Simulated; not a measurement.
Computed with DFT PBE, scalar-relativistic, plane waves, PAW. All cells share a 420 eV cutoff and Γ-centred k meshes spaced at most about 0.3 Å⁻¹ (about 0.25 or finer for metals, 2π included). No spin polarisation.

These are static total energies at zero pressure.

Compare these two cells of Li3Ge4N, each relaxed at this level.

A.

```cif
data_structure
_symmetry_space_group_name_H-M 'P-3m1'
_symmetry_Int_Tables_number 164
_cell_length_a 3.9233
_cell_length_b 3.9233
_cell_length_c 9.9722
_cell_angle_alpha 90.000
_cell_angle_beta 90.000
_cell_angle_gamma 120.000
_cell_volume 132.93
loop_
_atom_site_label
_atom_site_type_symbol
_atom_site_symmetry_multiplicity
_atom_site_Wyckoff_symbol
_atom_site_fract_x
_atom_site_fract_y
_atom_site_fract_z
_atom_site_occupancy
Li1 Li 2 d 0.66667 0.33333 0.95944 1
Li2 Li 1 b 0.00000 0.00000 0.50000 1
Ge1 Ge 2 c 0.00000 0.00000 0.20105 1
Ge2 Ge 2 d 0.66667 0.33333 0.30799 1
N1 N 1 a 0.00000 0.00000 0.00000 1
```

B.

```cif
data_structure
_symmetry_space_group_name_H-M 'P3m1'
_symmetry_Int_Tables_number 156
_cell_length_a 3.9673
_cell_length_b 3.9673
_cell_length_c 9.7287
_cell_angle_alpha 90.000
_cell_angle_beta 90.000
_cell_angle_gamma 120.000
_cell_volume 132.61
loop_
_atom_site_label
_atom_site_type_symbol
_atom_site_symmetry_multiplicity
_atom_site_Wyckoff_symbol
_atom_site_fract_x
_atom_site_fract_y
_atom_site_fract_z
_atom_site_occupancy
Li1 Li 1 a 0.00000 0.00000 0.17558 1
Li2 Li 1 b 0.33333 0.66667 0.03070 1
Li3 Li 1 c 0.66667 0.33333 0.95821 1
Ge1 Ge 1 a 0.00000 0.00000 0.78289 1
Ge2 Ge 1 b 0.33333 0.66667 0.32618 1
Ge3 Ge 1 c 0.66667 0.33333 0.42767 1
Ge4 Ge 1 c 0.66667 0.33333 0.68363 1
N1 N 1 a 0.00000 0.00000 0.98015 1
```

**Question.** Which form is favoured at zero pressure, and by what margin per atom?

**Answer.** B is lower, by 73 meV/atom. A has space group P-3m1 (No. 164), 16.6 Å³/atom and no gap on its mesh; B has space group P3m1 (No. 156), 16.6 Å³/atom and a gap of 0.26 eV. Counting Ge or Li atoms around N (for each partner element, those within 1.25 times its shortest distance or 1.15 times the sum of covalent radii, where it is the nearest in units of that sum or under 1.3; a plus sign parts groups by distance over the sum of covalent radii), A has N 8 and B has N 2+6. A and B both hold Ge–Ge nets. In A, Li on a site of symmetry 3m has 3 N at 2.30 Å, 3 Li at 2.41 Å and 3 Ge at 2.77 Å; Ge on its first site has 1 N at 2.00 Å, 3 Ge at 2.50 Å, 3 Li at 2.77 Å and 1 Li at 2.98 Å; around N lie 2 Ge at 2.00 Å and 6 Li at 2.30 Å; 2 more sites not described. In B, Li on its first site has 1 N at 1.90 Å, 3 Li at 2.69 Å and 3 Ge at 2.72 Å; Ge on its first site has 1 N at 1.92 Å and 3 Ge at 2.49 Å; N has 1 Li at 1.90 Å, 1 Ge at 1.92 Å and 6 Li at 2.30–2.34 Å; 5 more sites not described. Both come from invented guesses.

Kohn–Sham gaps at this level usually fall short of measured ones. Cells relaxed within their symmetry can be saddle points.
